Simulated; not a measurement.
Calculation for CsCl MgPd (110), 3 layers: DFT, PBE, PAW with the program's default frozen-core files, scalar-relativistic.

The slab is cut from a bulk crystal relaxed on PAW files (its atoms may have been relaxed since), whose type needn't be the stable one.

Command: `dft run input.yaml --threads 2 --pin off --max-ram 5120MiB --backend cpu --events-out ev --progress --plain --runs-dir out` It took 20 s on 2 threads of Arm Neoverse V1, on a shared host, peak memory 0.62 GiB.

```yaml
crystal:
  lattice:
    - [3.1872684232, 0.0, 0.0]
    - [0.0, 4.5074782311, 0.0]
    - [0.0, 0.0, 20.5075]
  atoms:
    - { symbol: Mg, position: [0.75, 0.25, 0.3901017132] }
    - { symbol: Pd, position: [0.25, 0.75, 0.3901017132] }
    - { symbol: Mg, position: [0.75, 0.75, 0.5] }
    - { symbol: Pd, position: [0.25, 0.25, 0.5] }
    - { symbol: Mg, position: [0.75, 0.25, 0.6098982868] }
    - { symbol: Pd, position: [0.25, 0.75, 0.6098982868] }
kpoints:
  mp_grid: { grid: [10, 7, 1] }
scf:
  occupations: { method: fermi_dirac, width: 0.1 }
hamiltonian:
  xc: pbe
  pseudopotentials: { kind: paw }
output:
  forces: true
  stress: true
  eigenvalues: true
  populations: true
efield:
  axis: 3
  amplitude: 0
  dipole_correction: true
```

Output:

```
Engine: dft
Pseudopotentials: kind: paw
Pseudopotential: Mg, paw, valence charge 10, recommended cutoff 420 eV (normal), Mg.paw
Pseudopotential: Pd, paw, valence charge 18, recommended cutoff 420 eV (normal), Pd.paw
Functional definition: PBE
  parameter kappa = 0.804
  parameter beta = 0.06672455060314922
  exchange = pbe_x(kappa = kappa, mu = beta*pi^2/3)
  correlation = pbe_c(beta = beta)
Crystal: 6 atoms, lattice volume = 294.622 Å³
Basis set: ecut = 420 eV, 5745 PW (Γ), exchange–correlation on 48×64×288 points (8 copies of the dense FFT grid, shifted against one another)
Bands: 51, of which v1, the nominal top of the filled ones, is band 42 counted from 1 (41 counted from 0)
Symmetry: 4 space group operations
k-points: 24 of 70
Non-local potential: Mg, projectors of the file, l = 0: 3, l = 1: 2, l = 2: 1
Non-local potential: Pd, projectors of the file, l = 0: 2, l = 1: 2, l = 2: 2, l = 3: 1
PAW form: soft (Blöchl's): semilocal exchange-correlation on the pseudo side does not see the compensation charge
PAW one-centre angular grid: Mg, 110 points (default); XC on 64 Gauss nodes
PAW one-centre angular grid: Pd, 590 points (default); XC on 64 Gauss nodes
Initial density: superposition of atomic densities (neutral atoms: chi_scale 0, normalization atom), corrected by the library's trained network
Initial wavefunctions: pseudopotential atomic-orbital guess
Functional: x = pbe(κ = 0.804, μ = 0.2195149727645171), c = pbe(β = 0.06672455060314922)
SCF iter   1: F=—  HF=-26692.310583 eV  |F-HF|=—  |Δ(HF+E_count)|=         —  Δρ=2.12e-3  dr2=2.58e-2  ethr=1.77e-3  p=0.000 e·Å  D=5.51e-14 V/Å  ΔV_dip=-0.00 eV  dr2_dipole=2.08e-8  V_vac-E_F(+/−)=4.30/4.30 eV  ⟨swp⟩=12.5  Hψ=6261  notcnv=0  defer=16
efield: sawtooth ramp at fractional position 0.9500 (placed from the atoms, in the widest stretch of the axis that holds none; the zero of the levels goes with the place), width 0.1000; the density the first Hamiltonian is built on has a dipole p = 0.000 e·Å; the dipole correction subtracts the counter field D = 5.51e-14 V/Å, which shifts the + side's vacuum level by -0.00 eV against the − side's; the planar-averaged density in the ramp window peaks in size at 1.6e-5 e/Å³
preconditioner: auto → LDOS  [metal: Δε(μ)=0.074 eV  Ē_g=6.317 eV  σ=0.100 eV  W_gap=0.18  n_scr=50 (ndim 8)  ℏωp=13.0 eV  f_vac=0.599  D(μ)=2.47/eV (n_scr^D=8)  β→1.0]
SCF iter   2: F=—  HF=-26692.310789 eV  |F-HF|=—  |Δ(HF+E_count)|=   2.06e-4  Δρ=1.78e-3  dr2=1.05e-2  ethr=3.07e-5  p=-0.000 e·Å  D=-1.62e-5 V/Å  ΔV_dip=0.00 eV  dr2_dipole=3.11e-8  V_vac-E_F(+/−)=4.27/4.27 eV  ⟨swp⟩=2.1  Hψ=1969  notcnv=0  defer=34
SCF iter   3: F=—  HF=-26692.309546 eV  |F-HF|=—  |Δ(HF+E_count)|=   1.24e-3  Δρ=8.86e-4  dr2=2.50e-3  ethr=1.25e-5  p=-0.000 e·Å  D=-1.04e-6 V/Å  ΔV_dip=0.00 eV  dr2_dipole=1.25e-9  V_vac-E_F(+/−)=4.26/4.26 eV  ⟨swp⟩=2.0  Hψ=2300  notcnv=0  defer=34
SCF iter   4: F=—  HF=-26692.309157 eV  |F-HF|=—  |Δ(HF+E_count)|=   3.90e-4  Δρ=2.00e-4  dr2=1.38e-4  ethr=2.98e-6  p=-0.000 e·Å  D=-1.62e-7 V/Å  ΔV_dip=0.00 eV  dr2_dipole=1.27e-11  V_vac-E_F(+/−)=4.25/4.25 eV  ⟨swp⟩=2.0  Hψ=1550  notcnv=0  defer=34
SCF iter   5: F=—  HF=-26692.309141 eV  |F-HF|=—  |Δ(HF+E_count)|=   1.59e-5  Δρ=6.00e-5  dr2=1.34e-5  ethr=1.64e-7  p=0.000 e·Å  D=9.54e-8 V/Å  ΔV_dip=-0.00 eV  dr2_dipole=2.23e-13  V_vac-E_F(+/−)=4.25/4.25 eV  ⟨swp⟩=2.0  Hψ=1818  notcnv=0  defer=34
SCF iter   6: F=—  HF=-26692.309209 eV  |F-HF|=—  |Δ(HF+E_count)|=   6.83e-5  Δρ=1.54e-5  dr2=8.43e-7  ethr=1.59e-8  p=-0.000 e·Å  D=-2.00e-7 V/Å  ΔV_dip=0.00 eV  dr2_dipole=8.06e-14  V_vac-E_F(+/−)=4.25/4.25 eV  ⟨swp⟩=2.0  Hψ=1776  notcnv=0  defer=32
SCF iter   7: F=-26692.309209 eV  HF=-26692.309209 eV  |F-HF|=3.97e-8  |Δ(HF+E_count)|=   1.51e-7  Δρ=4.07e-6  dr2=5.14e-8  ethr=1.19e-10  p=0.000 e·Å  D=2.91e-8 V/Å  ΔV_dip=-0.00 eV  dr2_dipole=3.99e-14  V_vac-E_F(+/−)=4.25/4.25 eV  ⟨swp⟩=14.3  Hψ=6695  notcnv=0
SCF 1 converged in 7 iterations: F = -26692.309209 eV  dr2 = 5.14e-8
  greatest PAW one-centre occupation: 1.000 electrons in one spin orbital (limit 2), on the Mg atom at site 2 (counted from 0), in its partial waves of l = 0
SCF converged after 7 iterations
Free energy (F): -26692.309209 eV
Harris-Foulkes:  -26692.309209 eV  (|F-HF|=3.97e-8)
Internal energy: -26692.228480 eV  (E = F + TS)
E sigma→0 (E₀):  -26692.268845 eV
Entropy (-TS):   -0.080729 eV (-13.455 meV/atom)
Fermi energy:    1.595271 eV
Dipole field:    D = -0.000000 V/Å  (p = -0.000000 e·Å, saw-weighted, corrected)
Work function:   Φ+ = 4.2476 eV   Φ− = 4.2476 eV
Levels:          The Fermi level and band energies are counted from a zero that moves with the ramp; work functions are not
--- Per-component energies (eV) ---
  E_band       = -2574.600378
  E_kinetic    = 1773.753807
  E_local      = -81743.738719  (includes V_loc(G=0)·N_el)
  E_nonlocal   = 938.325083
  E_hartree    = 39140.018081
  E_xc         = -592.312563
  E_vxc        = -745.808031  (∫ρ·V_xc dr)
  E_paw        = -12130.472644  (= ΣΔE_a)
  E_vpaw       = -1077.193827  (= ΣTr[D̂ρ^β])
  E_aug_tail   = 0.000590  (compensation charges beyond the density's cutoff)
  E_efield     = 0.000000  (sawtooth field / dipole correction)
  E_vefield    = 0.000000  (∫n·V_field dr)
  E_ewald      = 25922.197884
  E_smearing   = -0.080729  (= −TS)
  E_closure    = -0.000000  (closes the sum)
  Σ components = -26692.309209   (vs F -26692.309209, Δ=0.00e0)
--- Forces (eV/Å), atoms counted from 1 ---
  atom   1  Mg     0.00000000     0.00000000    -0.21286821
  atom   2  Pd     0.00000000     0.00000000     0.47691419
  atom   3  Mg     0.00000000     0.00000000     0.00000103
  atom   4  Pd     0.00000000     0.00000000    -0.00000075
  atom   5  Mg     0.00000000     0.00000000     0.21286766
  atom   6  Pd     0.00000000     0.00000000    -0.47691631
  max |Σ_I F_I| component: 2.39e-6 eV/Å
--- Stress (GPa, compression-positive) ---
       -1.728638       0.000000       0.000000
        0.000000      -0.933432       0.000000
        0.000000       0.000000      -0.647244
  P = ⅓ Tr σ = -1.1031 GPa (-11.031 kbar)
--- Band table (eV; the first three rows and the last of 24) ---
  k-point 0: bands = ["-82.6986", "-82.3260", "-82.3260", "-73.9330", "-73.9330", "-73.5382", "-48.4512", "-48.4441", "-48.4332", "-48.1386", "-48.1380", "-48.0727", "-48.0726", "-48.0058", "-48.0055", "-40.7198", "-40.7191", "-40.6719", "-40.6718", "-40.6673", "-40.6673", "-40.2992", "-40.2878", "-40.2868", "-5.2162", "-3.6048", "-2.7543", "-2.1256", "-1.8917", "-1.7041", "-1.6170", "-0.9845", "-0.8073", "-0.8020", "-0.5633", "-0.4244", "-0.3901", "-0.2706", "-0.1786", "-0.0681", "0.0065", "0.4860", "1.7911", "2.3673", "4.3531", "4.9715", "5.6771", "5.7762", "6.4135", "6.5433", "6.7323"]
  k-point 1: bands = ["-82.6986", "-82.3260", "-82.3260", "-73.9330", "-73.9330", "-73.5382", "-48.4512", "-48.4440", "-48.4332", "-48.1384", "-48.1381", "-48.0727", "-48.0726", "-48.0057", "-48.0056", "-40.7198", "-40.7191", "-40.6719", "-40.6718", "-40.6676", "-40.6676", "-40.2995", "-40.2879", "-40.2868", "-5.0555", "-3.4628", "-2.6410", "-2.1325", "-1.8745", "-1.7495", "-1.6000", "-1.0866", "-0.8213", "-0.8164", "-0.5998", "-0.4583", "-0.3640", "-0.3210", "-0.1385", "-0.1274", "-0.0750", "0.6694", "1.5390", "2.0916", "3.2690", "5.2997", "5.5335", "5.9355", "6.2704", "6.9589", "7.5521"]
  k-point 2: bands = ["-82.6986", "-82.3260", "-82.3260", "-73.9330", "-73.9330", "-73.5382", "-48.4514", "-48.4440", "-48.4331", "-48.1382", "-48.1379", "-48.0726", "-48.0726", "-48.0058", "-48.0054", "-40.7199", "-40.7191", "-40.6721", "-40.6719", "-40.6682", "-40.6682", "-40.3001", "-40.2880", "-40.2868", "-4.5906", "-3.0834", "-2.4627", "-2.1902", "-1.8044", "-1.8041", "-1.5584", "-1.2359", "-0.8600", "-0.8358", "-0.7678", "-0.6092", "-0.3859", "-0.3388", "-0.3027", "-0.0983", "-0.0615", "0.3162", "1.1703", "1.7464", "2.9460", "4.0552", "5.7768", "6.3841", "6.4198", "6.8453", "8.4265"]
  k-point 23: bands = ["-82.6963", "-82.3238", "-82.3238", "-73.9320", "-73.9320", "-73.5372", "-48.4866", "-48.4478", "-48.4296", "-48.1350", "-48.1342", "-48.1147", "-48.1145", "-48.0021", "-48.0019", "-40.7182", "-40.7179", "-40.6888", "-40.6884", "-40.6663", "-40.6663", "-40.3050", "-40.2982", "-40.2854", "-2.7371", "-2.6356", "-2.1281", "-1.7489", "-1.5617", "-1.2857", "-1.2818", "-1.0737", "-0.8584", "-0.8444", "-0.6944", "-0.6002", "-0.5585", "0.0866", "0.3302", "1.3412", "1.6659", "1.7840", "2.1305", "2.1450", "2.4439", "4.3350", "5.2454", "5.6902", "5.8103", "6.2434", "7.5447"]
--- Löwdin populations: 6 sites ---
  site symbol       q [e]
     0     Mg      9.4652
     1     Pd     17.7412
     2     Mg      9.4040
     3     Pd     17.7508
     4     Mg      9.4652
     5     Pd     17.7412
  spilling = 0.028958 (of n_electrons = 84.000000)
```

populations.tsv:

```
# site	symbol	l	j	q
# orbitals = lowdin
# n_electrons = 84.000000
# spilling = 0.028958
0	Mg	0_2S	-	1.999247
0	Mg	0_3S	-	1.466029
0	Mg	1_2P	-	5.999965
1	Pd	0_4S	-	1.998061
1	Pd	1_4P	-	5.998316
1	Pd	2_4D	-	9.744801
2	Mg	0_2S	-	1.998716
2	Mg	0_3S	-	1.405276
2	Mg	1_2P	-	5.999967
3	Pd	0_4S	-	1.997776
3	Pd	1_4P	-	5.998153
3	Pd	2_4D	-	9.754824
4	Mg	0_2S	-	1.999247
4	Mg	0_3S	-	1.466030
4	Mg	1_2P	-	5.999965
5	Pd	0_4S	-	1.998061
5	Pd	1_4P	-	5.998316
5	Pd	2_4D	-	9.744800
```

Next run (atoms relaxed), as changes to the input before:

```diff
   eigenvalues: true
-  populations: true
+relax:
+  f_tol: 0.01
+  max_steps: 40
 efield:
```

Command: `dft run input.yaml --threads 2 --pin off --max-ram 5120MiB --backend cpu --events-out ev --progress --plain --runs-dir out` It took 72 s on 2 threads of Arm Neoverse V1, with other jobs on the host, peak memory 0.64 GiB.

Results part of the output:

```
Warning: output.stress: scf.convergence.dr2_threshold = 1e-7 eV (the SCF's general default) is looser than the 6e-10 eV advised for a printed stress (1e-10 eV for each atom of the cell: 6). What an SCF threshold leaves in a stress goes as its square root, and in the free energy as the threshold itself, and one threshold admits the most on a small cell: of the crystals measured, under no hybrid fun
SCF converged after 5 iterations
Free energy (F): -26692.389122 eV
Harris-Foulkes:  -26692.389122 eV  (|F-HF|=4.55e-9)
Internal energy: -26692.303530 eV  (E = F + TS)
E sigma→0 (E₀):  -26692.346326 eV
Entropy (-TS):   -0.085592 eV (-14.265 meV/atom)
Fermi energy:    1.700466 eV
Dipole field:    D = -0.000000 V/Å  (p = -0.000000 e·Å, saw-weighted, corrected)
Work function:   Φ+ = 4.0842 eV   Φ− = 4.0842 eV
Levels:          The Fermi level and band energies are counted from a zero that moves with the ramp; work functions are not
--- Per-component energies (eV) ---
  E_band       = -2568.296606
  E_kinetic    = 1774.187146
[... lines left out ...]
--- Band table (eV; the first three rows and the last of 24) ---
  k-point 0: bands = ["-82.5328", "-82.3137", "-82.3137", "-73.8978", "-73.8977", "-73.2887", "-48.2820", "-48.2796", "-48.2686", "-48.1111", "-48.1086", "-48.0625", "-48.0624", "-48.0070", "-48.0059", "-40.6873", "-40.6868", "-40.6343", "-40.6342", "-40.6308", "-40.6307", "-40.0502", "-40.0413", "-40.0370", "-5.1388", "-3.5388", "-2.7217", "-1.9763", "-1.8613", "-1.6795", "-1.6183", "-1.0148", "-0.7317", "-0.6435", "-0.4769", "-0.3605", "-0.2340", "-0.1754", "-0.1481", "-0.0579", "0.1137", "0.4386", "1.8747", "2.4248", "4.5054", "5.0378", "5.6983", "5.7428", "6.5188", "6.5575", "7.1320"]
  k-point 1: bands = ["-82.5328", "-82.3137", "-82.3137", "-73.8978", "-73.8978", "-73.2887", "-48.2818", "-48.2799", "-48.2686", "-48.1105", "-48.1090", "-48.0625", "-48.0624", "-48.0066", "-48.0061", "-40.6873", "-40.6868", "-40.6343", "-40.6342", "-40.6310", "-40.6310", "-40.0504", "-40.0413", "-40.0370", "-4.9758", "-3.4006", "-2.6109", "-1.9591", "-1.8197", "-1.7497", "-1.6032", "-1.1142", "-0.7418", "-0.6808", "-0.4898", "-0.3229", "-0.2899", "-0.2440", "-0.1018", "-0.0908", "-0.0575", "0.6418", "1.6171", "2.1803", "3.4341", "5.2966", "5.7758", "5.8604", "6.2879", "7.0501", "7.8069"]
  k-point 2: bands = ["-82.5327", "-82.3137", "-82.3137", "-73.8978", "-73.8978", "-73.2887", "-48.2815", "-48.2807", "-48.2685", "-48.1100", "-48.1090", "-48.0625", "-48.0624", "-48.0066", "-48.0057", "-40.6874", "-40.6868", "-40.6344", "-40.6343", "-40.6316", "-40.6316", "-40.0511", "-40.0413", "-40.0371", "-4.5032", "-3.0305", "-2.4143", "-2.0463", "-1.7923", "-1.6931", "-1.5579", "-1.2756", "-0.7631", "-0.7454", "-0.6760", "-0.4467", "-0.3702", "-0.3596", "-0.2534", "-0.0610", "-0.0192", "0.3557", "1.2181", "1.8803", "3.0738", "4.3069", "5.7380", "6.3030", "6.4844", "6.8085", "8.3682"]
  k-point 23: bands = ["-82.5305", "-82.3115", "-82.3115", "-73.8968", "-73.8968", "-73.2877", "-48.3109", "-48.2779", "-48.2776", "-48.1075", "-48.1050", "-48.1046", "-48.1045", "-48.0030", "-48.0019", "-40.6858", "-40.6855", "-40.6511", "-40.6508", "-40.6297", "-40.6297", "-40.0544", "-40.0491", "-40.0400", "-2.6843", "-2.5741", "-2.1268", "-1.6681", "-1.5092", "-1.2666", "-1.2568", "-0.9262", "-0.8822", "-0.7754", "-0.6588", "-0.5426", "-0.4912", "0.2096", "0.4155", "1.5957", "1.7804", "1.8473", "2.1803", "2.2270", "2.5919", "4.4200", "5.3090", "5.5779", "5.6721", "6.4642", "7.6391"]
--- Relaxed structure (4 steps of the walk, 4 accepted, 0 SCFs on fresh bases) ---
  F+E_penalty+E_count = -26692.38912151 eV   max|allowed force component| = 3.904e-4 eV/Å
  atoms:
    - { symbol: Mg, position: [0.7500000000000001, 0.25, 0.38710989951049174] }
    - { symbol: Pd, position: [0.25, 0.7500000000000001, 0.39648001355311724] }
    - { symbol: Mg, position: [0.7500000000000001, 0.7500000000000001, 0.4999999926491341] }
    - { symbol: Pd, position: [0.25, 0.25, 0.5000000090971622] }
    - { symbol: Mg, position: [0.7500000000000001, 0.25, 0.6128901116074017] }
    - { symbol: Pd, position: [0.25, 0.7500000000000001, 0.6035199735826932] }
```

Next run (core holes in 1s of Mg), as changes to the input before:

```diff
   atoms:
-    - { symbol: Mg, position: [0.75, 0.25, 0.3901017132] }
-    - { symbol: Pd, position: [0.25, 0.75, 0.3901017132] }
-    - { symbol: Mg, position: [0.75, 0.75, 0.5] }
-    - { symbol: Pd, position: [0.25, 0.25, 0.5] }
-    - { symbol: Mg, position: [0.75, 0.25, 0.6098982868] }
-    - { symbol: Pd, position: [0.25, 0.75, 0.6098982868] }
+    - { symbol: Mg, position: [0.75, 0.25, 0.3871098995] }
+    - { symbol: Pd, position: [0.25, 0.75, 0.3964800136] }
+    - { symbol: Mg, position: [0.75, 0.75, 0.4999999926] }
+    - { symbol: Pd, position: [0.25, 0.25, 0.5000000091] }
+    - { symbol: Mg, position: [0.75, 0.25, 0.6128901116] }
+    - { symbol: Pd, position: [0.25, 0.75, 0.6035199736] }
 kpoints:
   eigenvalues: true
-relax:
-  f_tol: 0.01
-  max_steps: 40
-efield:
-  axis: 3
-  amplitude: 0
-  dipole_correction: true
+  core_levels:
+    shells: { Mg: ["1s"] }
+    counted_from: fermi_level
+    add_spin: false
```

Results part of the output:

```
SCF 1 converged in 8 iterations: F = -26692.389121 eV  dr2 = 2.46e-8
  greatest PAW one-centre occupation: 1.000 electrons in one spin orbital (limit 2), on the Mg atom at site 2 (counted from 0), in its partial waves of l = 0
── core hole 1/2: 1s of Mg 0 ──
── 1s of Mg 0: 1300.923 eV over the cell without the hole, in 11 iterations ──
── core hole 2/2: 1s of Mg 2 ──
── 1s of Mg 2: 1300.420 eV over the cell without the hole, in 10 iterations ──
SCF converged after 8 iterations
Free energy (F): -26692.389121 eV
Harris-Foulkes:  -26692.389121 eV  (|F-HF|=1.27e-8)
Internal energy: -26692.303529 eV  (E = F + TS)
E sigma→0 (E₀):  -26692.346325 eV
Entropy (-TS):   -0.085593 eV (-14.265 meV/atom)
Fermi energy:    1.700377 eV
--- Per-component energies (eV) ---
  E_band       = -2568.302951
  E_kinetic    = 1774.185343
[... lines left out ...]
--- Stress (GPa, compression-positive) ---
       -1.396901       0.000000       0.000000
        0.000000      -1.059078       0.000000
        0.000000       0.000000       0.000074
  P = ⅓ Tr σ = -0.8186 GPa (-8.186 kbar)
--- Band table (eV; the first three rows and the last of 24) ---
  k-point 0: bands = ["-82.5328", "-82.3137", "-82.3137", "-73.8979", "-73.8979", "-73.2888", "-48.2821", "-48.2796", "-48.2687", "-48.1111", "-48.1086", "-48.0625", "-48.0624", "-48.0070", "-48.0059", "-40.6875", "-40.6870", "-40.6344", "-40.6343", "-40.6309", "-40.6309", "-40.0503", "-40.0414", "-40.0370", "-5.1389", "-3.5389", "-2.7218", "-1.9764", "-1.8613", "-1.6796", "-1.6183", "-1.0148", "-0.7317", "-0.6436", "-0.4769", "-0.3606", "-0.2340", "-0.1755", "-0.1481", "-0.0579", "0.1136", "0.4385", "1.8746", "2.4247", "4.5053", "5.0380", "5.6984", "5.7437", "6.5208", "6.5574", "7.1319"]
  k-point 1: bands = ["-82.5328", "-82.3137", "-82.3137", "-73.8979", "-73.8979", "-73.2888", "-48.2819", "-48.2800", "-48.2687", "-48.1105", "-48.1090", "-48.0625", "-48.0624", "-48.0066", "-48.0061", "-40.6875", "-40.6870", "-40.6345", "-40.6344", "-40.6312", "-40.6312", "-40.0505", "-40.0414", "-40.0371", "-4.9759", "-3.4007", "-2.6110", "-1.9591", "-1.8198", "-1.7498", "-1.6033", "-1.1143", "-0.7419", "-0.6808", "-0.4899", "-0.3230", "-0.2899", "-0.2441", "-0.1019", "-0.0909", "-0.0576", "0.6417", "1.6170", "2.1802", "3.4340", "5.2970", "5.7757", "5.8605", "6.2898", "7.0508", "7.8068"]
  k-point 2: bands = ["-82.5328", "-82.3137", "-82.3137", "-73.8979", "-73.8979", "-73.2888", "-48.2816", "-48.2808", "-48.2686", "-48.1100", "-48.1090", "-48.0625", "-48.0624", "-48.0066", "-48.0057", "-40.6875", "-40.6870", "-40.6346", "-40.6345", "-40.6318", "-40.6317", "-40.0511", "-40.0414", "-40.0372", "-4.5033", "-3.0307", "-2.4144", "-2.0463", "-1.7924", "-1.6932", "-1.5580", "-1.2757", "-0.7631", "-0.7454", "-0.6761", "-0.4467", "-0.3702", "-0.3596", "-0.2535", "-0.0610", "-0.0192", "0.3556", "1.2180", "1.8802", "3.0738", "4.3068", "5.7384", "6.3031", "6.4843", "6.8109", "8.3691"]
  k-point 23: bands = ["-82.5306", "-82.3115", "-82.3115", "-73.8969", "-73.8969", "-73.2878", "-48.3109", "-48.2780", "-48.2777", "-48.1075", "-48.1050", "-48.1046", "-48.1045", "-48.0030", "-48.0020", "-40.6859", "-40.6857", "-40.6512", "-40.6509", "-40.6299", "-40.6299", "-40.0544", "-40.0492", "-40.0401", "-2.6844", "-2.5742", "-2.1269", "-1.6682", "-1.5093", "-1.2667", "-1.2568", "-0.9263", "-0.8823", "-0.7755", "-0.6588", "-0.5426", "-0.4913", "0.2096", "0.4154", "1.5956", "1.7804", "1.8472", "2.1801", "2.2269", "2.5918", "4.4199", "5.3089", "5.5778", "5.6720", "6.4641", "7.6390"]
--- Core levels from the Fermi level (as output.core_levels.counted_from types it; a hole's nearest image at 3.2 Å) ---
  the holes have no spin, as output.core_levels.add_spin types it
  atom         alike  shell      binding/eV   shift/eV difference/eV images/eV   SCF
  Mg 0             2     1s        1300.923     +0.000      1300.923         –    11
  Mg 2             1     1s        1300.420     -0.504      1300.420         –    10
  the dataset of Mg with a 1s hole: scattering error 0.005 eV (0.000 eV in the local channel); free atom: scalar-relativistic, large and small components
```
